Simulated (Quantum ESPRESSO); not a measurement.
A run of Quantum ESPRESSO 7.5 is set up as follows.

The input pw.in:

```
&CONTROL
  calculation = 'scf'
  prefix = 'pwscf'
  outdir = './tmp'
  pseudo_dir = './pseudo'
  tprnfor = .true.
  disk_io = 'nowf'
/
&SYSTEM
  ibrav = 0
  nat = 4
  ntyp = 4
  ecutwfc = 50
  ecutrho = 300
  nbnd = 37
  occupations = 'smearing'
  smearing = 'gaussian'
  degauss = 0.00367493
  nspin = 2
  starting_magnetization(1) = 0.25
  starting_magnetization(2) = 0
  starting_magnetization(3) = -0.25
  starting_magnetization(4) = -0
  nosym = .true.
/
&ELECTRONS
  conv_thr = 1d-06
  electron_maxstep = 100
  mixing_beta = 0.3
  mixing_ndim = 12
  startingpot = 'file'
  mixing_fixed_ns = 12
/
ATOMIC_SPECIES
Dy1  162.5000 Dy.GGA_PBE-JTH.UPF
N1    14.0070 N.GGA_PBE-JTH.UPF
Dy2  162.5000 Dy.GGA_PBE-JTH.UPF
N2    14.0070 N.GGA_PBE-JTH.UPF
CELL_PARAMETERS angstrom
  -2.9623967600   -2.9623967600    0.0000000000
  -2.9623967600    2.9623967600    0.0000000000
   0.0000000000    0.0000000000   -2.9623967600
ATOMIC_POSITIONS crystal
Dy1    0.0000000000    0.0000000000    0.0000000000
N1     0.5000000000    0.0000000000    0.5000000000
Dy2    0.5000000000    0.5000000000    0.0000000000
N2     0.0000000000    0.5000000000    0.5000000000
K_POINTS automatic
2 2 3 0 0 0
HUBBARD {ortho-atomic}
U Dy1-4f 2.0
U Dy2-4f 2.0
```

Contents of start.in:

```
&CONTROL
  calculation = 'scf'
  prefix = 'pwscf'
  outdir = './tmp'
  pseudo_dir = './pseudo'
  disk_io = 'nowf'
/
&SYSTEM
  ibrav = 0
  nat = 4
  ntyp = 4
  ecutwfc = 50
  ecutrho = 300
  nbnd = 37
  occupations = 'smearing'
  smearing = 'gaussian'
  degauss = 0.00367493
  nspin = 2
  starting_magnetization(1) = 0.25
  starting_magnetization(2) = 0
  starting_magnetization(3) = -0.25
  starting_magnetization(4) = -0
  nosym = .true.
/
&ELECTRONS
  conv_thr = 1d-06
  electron_maxstep = 1
  mixing_beta = 0.3
  mixing_ndim = 12
  scf_must_converge = .false.
/
ATOMIC_SPECIES
Dy1  162.5000 Dy.GGA_PBE-JTH.UPF
N1    14.0070 N.GGA_PBE-JTH.UPF
Dy2  162.5000 Dy.GGA_PBE-JTH.UPF
N2    14.0070 N.GGA_PBE-JTH.UPF
CELL_PARAMETERS angstrom
  -2.9623967600   -2.9623967600    0.0000000000
  -2.9623967600    2.9623967600    0.0000000000
   0.0000000000    0.0000000000   -2.9623967600
ATOMIC_POSITIONS crystal
Dy1    0.0000000000    0.0000000000    0.0000000000
N1     0.5000000000    0.0000000000    0.5000000000
Dy2    0.5000000000    0.5000000000    0.0000000000
N2     0.0000000000    0.5000000000    0.5000000000
K_POINTS automatic
2 2 3 0 0 0
HUBBARD {ortho-atomic}
U Dy1-4f 2.0
U Dy2-4f 2.0
```

The input occup.txt:

```
 1.0000  0.0000  0.0000  0.0000  0.0000  0.0000  0.0000
 0.0000  1.0000  0.0000  0.0000  0.0000  0.0000  0.0000
 0.0000  0.0000  1.0000  0.0000  0.0000  0.0000  0.0000
 0.0000  0.0000  0.0000  1.0000  0.0000  0.0000  0.0000
 0.0000  0.0000  0.0000  0.0000  1.0000  0.0000  0.0000
 0.0000  0.0000  0.0000  0.0000  0.0000  1.0000  0.0000
 0.0000  0.0000  0.0000  0.0000  0.0000  0.0000  1.0000
 0.5365 -0.0622 -0.1081 -0.2093 -0.3823 -0.2058 -0.0279
-0.0622  0.0074  0.0068  0.0322  0.0391  0.0284  0.0039
-0.1081  0.0068  0.2476 -0.2721  0.2847 -0.1378 -0.0222
-0.2093  0.0322 -0.2721  0.5190 -0.1398  0.3298  0.0496
-0.3823  0.0391  0.2847 -0.1398  0.4633 -0.0182 -0.0057
-0.2058  0.0284 -0.1378  0.3298 -0.0182  0.2212  0.0328
-0.0279  0.0039 -0.0222  0.0496 -0.0057  0.0328  0.0049
 0.0000  0.0000  0.0000  0.0000  0.0000  0.0000  0.0000
 0.0000  0.0000  0.0000  0.0000  0.0000  0.0000  0.0000
 0.0000  0.0000  0.0000  0.0000  0.0000  0.0000  0.0000
 0.0000  0.0000  0.0000  0.0000  0.0000  0.0000  0.0000
 0.0000  0.0000  0.0000  0.0000  0.0000  0.0000  0.0000
 0.0000  0.0000  0.0000  0.0000  0.0000  0.0000  0.0000
 0.0000  0.0000  0.0000  0.0000  0.0000  0.0000  0.0000
 0.0000  0.0000  0.0000  0.0000  0.0000  0.0000  0.0000
 0.0000  0.0000  0.0000  0.0000  0.0000  0.0000  0.0000
 0.0000  0.0000  0.0000  0.0000  0.0000  0.0000  0.0000
 0.0000  0.0000  0.0000  0.0000  0.0000  0.0000  0.0000
 0.0000  0.0000  0.0000  0.0000  0.0000  0.0000  0.0000
 0.0000  0.0000  0.0000  0.0000  0.0000  0.0000  0.0000
 0.0000  0.0000  0.0000  0.0000  0.0000  0.0000  0.0000
 0.2480 -0.3669  0.0022  0.0638  0.0854 -0.1077  0.1700
-0.3669  0.5656 -0.0592 -0.1553 -0.1882  0.0597 -0.2108
 0.0022 -0.0592  0.1377  0.1505  0.1527  0.2441 -0.0984
 0.0638 -0.1553  0.1505  0.1797  0.1874  0.2392 -0.0651
 0.0854 -0.1882  0.1527  0.1874  0.1971  0.2333 -0.0517
-0.1077  0.0597  0.2441  0.2392  0.2333  0.4829 -0.2517
 0.1700 -0.2108 -0.0984 -0.0651 -0.0517 -0.2517  0.1890
 1.0000  0.0000  0.0000  0.0000  0.0000  0.0000  0.0000
 0.0000  1.0000  0.0000  0.0000  0.0000  0.0000  0.0000
 0.0000  0.0000  1.0000  0.0000  0.0000  0.0000  0.0000
 0.0000  0.0000  0.0000  1.0000  0.0000  0.0000  0.0000
 0.0000  0.0000  0.0000  0.0000  1.0000  0.0000  0.0000
 0.0000  0.0000  0.0000  0.0000  0.0000  1.0000  0.0000
 0.0000  0.0000  0.0000  0.0000  0.0000  0.0000  1.0000
 0.0000  0.0000  0.0000  0.0000  0.0000  0.0000  0.0000
 0.0000  0.0000  0.0000  0.0000  0.0000  0.0000  0.0000
 0.0000  0.0000  0.0000  0.0000  0.0000  0.0000  0.0000
 0.0000  0.0000  0.0000  0.0000  0.0000  0.0000  0.0000
 0.0000  0.0000  0.0000  0.0000  0.0000  0.0000  0.0000
 0.0000  0.0000  0.0000  0.0000  0.0000  0.0000  0.0000
 0.0000  0.0000  0.0000  0.0000  0.0000  0.0000  0.0000
 0.0000  0.0000  0.0000  0.0000  0.0000  0.0000  0.0000
 0.0000  0.0000  0.0000  0.0000  0.0000  0.0000  0.0000
 0.0000  0.0000  0.0000  0.0000  0.0000  0.0000  0.0000
 0.0000  0.0000  0.0000  0.0000  0.0000  0.0000  0.0000
 0.0000  0.0000  0.0000  0.0000  0.0000  0.0000  0.0000
 0.0000  0.0000  0.0000  0.0000  0.0000  0.0000  0.0000
 0.0000  0.0000  0.0000  0.0000  0.0000  0.0000  0.0000
```

Potentials or basis: JTH 2.0 PBE.

Run with:

```sh
$ OMP_NUM_THREADS=1 pw.x -in start.in > start.out
$ cp occup.txt tmp/pwscf.save/occup.txt
$ OMP_NUM_THREADS=1 pw.x -in pw.in > pw.out
```

Task: What does it give for the band gap on the k mesh?

Result: 0.31 eV.

Task: What does it give for the net moment?

Result: 0.00 μB per cell.

Task: Predict the site moments.

Result: Dy +4.79, -4.79; N +0.00, -0.00 μB.

Eigenvalues of the final occupation matrices:
| site | spin | trace | eigenvalues |
| --- | --- | --- | --- |
| Dy1 1 4f | 1 | 5.84 | 0.83 0.83 0.83 0.83 0.84 0.84 0.84 |
| Dy1 1 4f | 2 | 2.02 | 0.02 0.02 0.02 0.03 0.25 0.84 0.85 |
| Dy2 3 4f | 1 | 2.02 | 0.02 0.02 0.02 0.03 0.25 0.84 0.85 |
| Dy2 3 4f | 2 | 5.84 | 0.83 0.83 0.83 0.83 0.84 0.84 0.84 |

Caveat: the k mesh is coarse (spacing up to 0.75 Å⁻¹), so the values aren't converged; the magnetic or orbital state may not be the lowest; spin-orbit coupling is left out, which moves the levels of the heavy elements; an odd mesh through Γ misses points on the zone boundary, where band edges often lie. The state reached can hang on the start; a lower one may exist.

Cost: the PBE+U single point behind this (4 atoms in its input) took 6.7 min (wall time) on one thread of Arm Neoverse V2. The host was shared with other jobs.
